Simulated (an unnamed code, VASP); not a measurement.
Mn: VASP beside the unnamed code

```
CELL_PARAMETERS angstrom
2.39970 0.00000 0.00000
-1.19985 2.07820 0.00000
0.00000 0.00000 3.86963
ATOMIC_POSITIONS crystal
Mn 0.33333 0.66667 0.25000
Mn 0.66667 0.33333 0.75000
```

Alike in both runs: task single point; functional LDA; k mesh 17 × 17 × 9; occupations fermi-dirac, width 0.1 eV; no spin polarisation.

```csv
,VASP,unnamed code
version,VASP 6.6.1,unnamed code
potentials or method,"VASP PAW LDA potentials, release 64 (Mn_pv)","plane waves (420 eV) with PAW, scalar-relativistic"
plane-wave cutoff (eV),520,420
valence electrons in the cell,26,30
```

VASP gave:

```
pressure (GPa)                                  : 15.4
largest component of the traceless stress (GPa) : 0.09
```

Estimate the unnamed code's values.

pressure (GPa): 14.7; largest component of the traceless stress (GPa): 0.01.

The two sets of potentials don't hold the same shells in valence. The unnamed code warned: «pseudo_functional_mismatch».

Caveats: so large a pressure means that the cell lies far from this level's equilibrium, or that cutoff or potentials fall short (VASP); the run has no spin polarisation. Spin polarisation is off, so any magnetic state and its effect on volume and gap are missing.
